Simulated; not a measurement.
The calculation used DFT PBE, scalar-relativistic, plane waves, PAW. Settings: cutoff 420 eV, Γ-centred meshes spaced at most about 0.3 Å⁻¹, and about 0.25 Å⁻¹ or finer for metals (2π included), Gaussian smearing. No spin polarisation.

Each guess is relaxed in cell and atoms at zero pressure, on a coarse mesh first where it starts far from rest and then on a converged one. The steps can't lower the symmetry of the start, but it can rise. Energies are static (0 K, no zero-point motion).

Two unrelaxed guesses for HfAl3N:

A.

Space group Pm-3m (No. 221). a = 4.422 Å, b = 4.422 Å, c = 4.422 Å, α = 90.00°, β = 90.00°, γ = 90.00°
```
atom  site  symmetry       x       y       z
  Hf    1b      m-3m  0.5000  0.5000  0.5000
  Al    3d    4/mm.m  0.5000  0.0000  0.0000
   N    1a      m-3m  0.0000  0.0000  0.0000
```

B.

Space group Pm-3m (No. 221). a = 4.093 Å, b = 4.093 Å, c = 4.093 Å, α = 90.00°, β = 90.00°, γ = 90.00°
| atom | site | symmetry | x | y | z |
| --- | --- | --- | --- | --- | --- |
| Hf | 1a | m-3m | 0.0000 | 0.0000 | 0.0000 |
| Al | 3c | 4/mm.m | 0.0000 | 0.5000 | 0.5000 |
| N | 1b | m-3m | 0.5000 | 0.5000 | 0.5000 |

Question: Which guess leads to the lower structure, and by how much?

Answer: Both fall into one structure. A: Pm-3m at 17.3 Å³/atom → Pm-3m (antiperovskite type) at 14.7 Å³/atom; B: Pm-3m at 13.7 Å³/atom → Pm-3m (antiperovskite type) at 14.7 Å³/atom. Conventional cell: a = 4.188 Å. Hf is surrounded by 12 Al at 2.96 Å; around Al lie 2 N at 2.09 Å, 4 Hf at 2.96 Å and 8 Al at 2.96 Å; N has 6 Al at 2.09 Å.

```yaml
crystal:
  lattice:
    - [4.18752, 0.00000, 0.00000]
    - [0.00000, 4.18752, 0.00000]
    - [0.00000, 0.00000, 4.18752]
  atoms:
    - { symbol: Hf, position: [0.00000, 0.00000, 0.00000] }
    - { symbol: Al, position: [0.00000, 0.50000, 0.50000] }
    - { symbol: Al, position: [0.50000, 0.00000, 0.50000] }
    - { symbol: Al, position: [0.50000, 0.50000, 0.00000] }
    - { symbol: N, position: [0.50000, 0.50000, 0.50000] }
```

Ends held by symmetry can be saddle points. Even the lowest of the cells shown lies +0.05 eV/atom against the elements. Spin–orbit coupling, which can matter for Hf, is left out. Some candidate types were left out of the draw beforehand, so a known form may be missing.
